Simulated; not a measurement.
Computed with an electronic-structure code, DFT PBE, scalar-relativistic, plane waves, PAW. All cells share a 420 eV cutoff and Γ-centred k meshes spaced at most about 0.3 Å⁻¹ (2π included). No spin polarisation.

Each guess is relaxed in cell and atoms at zero pressure, on a coarse mesh first where it starts far from rest and then on a converged one. The steps can't lower the symmetry of the start, but it can rise. Energies are static (0 K, no zero-point motion).

Two unrelaxed guesses for Al₃GaSb₄:

A.

Space group Pmm2 (No. 25). a = 4.035 Å, b = 8.070 Å, c = 5.706 Å, α = 90.00°, β = 90.00°, γ = 90.00°
| atom | site | symmetry | x | y | z |
| --- | --- | --- | --- | --- | --- |
| Al | 2h | m.. | 0.5000 | 0.2500 | 0.5000 |
| Al | 1b | mm2 | 0.0000 | 0.5000 | 0.0000 |
| Ga | 1a | mm2 | 0.0000 | 0.0000 | 0.0000 |
| Sb | 2g | m.. | 0.0000 | 0.2500 | 0.2500 |
| Sb | 1d | mm2 | 0.5000 | 0.5000 | 0.7500 |
| Sb | 1c | mm2 | 0.5000 | 0.0000 | 0.7500 |

B.

Space group P3m1 (No. 156). a = 4.025 Å, b = 4.025 Å, c = 13.243 Å, α = 90.00°, β = 90.00°, γ = 120.00°
| atom | site | symmetry | x | y | z |
| --- | --- | --- | --- | --- | --- |
| Al | 1a | 3m. | 0.0000 | 0.0000 | 0.2502 |
| Al | 1c | 3m. | 0.6667 | 0.3333 | 0.0002 |
| Al | 1c | 3m. | 0.6667 | 0.3333 | 0.5002 |
| Ga | 1a | 3m. | 0.0000 | 0.0000 | 0.7502 |
| Sb | 1a | 3m. | 0.0000 | 0.0000 | 0.4374 |
| Sb | 1a | 3m. | 0.0000 | 0.0000 | 0.9374 |
| Sb | 1c | 3m. | 0.6667 | 0.3333 | 0.1874 |
| Sb | 1c | 3m. | 0.6667 | 0.3333 | 0.6874 |

Question: Do they relax into the same structure? If not, which is lower?

Answer: No. A ends lower, by 6 meV/atom. A: Pmm2 at 23.2 Å³/atom → Pmm2 at 30.1 Å³/atom; B: P3m1 at 23.2 Å³/atom → P3m1 at 30.1 Å³/atom. Counting Sb atoms around Al and Ga (those within 1.25 times the shortest such distance or 1.15 times the sum of covalent radii, 1.27 where that leaves under three), the end of A and the end of B both have Al 4, Ga 4. End of A. Conventional cell: a = 4.405 Å, b = 8.802 Å, c = 6.213 Å. Al on a site of symmetry m has 4 Sb at 2.69–2.70 Å; Ga is surrounded by 4 Sb at 2.69 Å; Sb on a site of symmetry m is surrounded by 1 Ga at 2.69 Å and 3 Al at 2.69–2.70 Å; 3 more sites not described. End of B. Conventional cell: a = 4.387 Å, c = 14.449 Å. Al on its first site is surrounded by 4 Sb at 2.69–2.70 Å; around Ga lie 4 Sb at 2.69–2.70 Å; around Sb on its first site lie 4 Al at 2.69–2.70 Å; 5 more sites not described.

Shaken at random and relaxed again, the end of A came back. Shaken at random and relaxed again, the end of B came back. Neither end is the lowest form computed: that has Al and Ga ordered on zinc blende sites, space group P-43m (No. 215) and lies 1 meV/atom below the better end. These runs have no spin–orbit coupling, which can matter for Sb. Some types were kept out of the candidates beforehand, so the set may lack a known form.
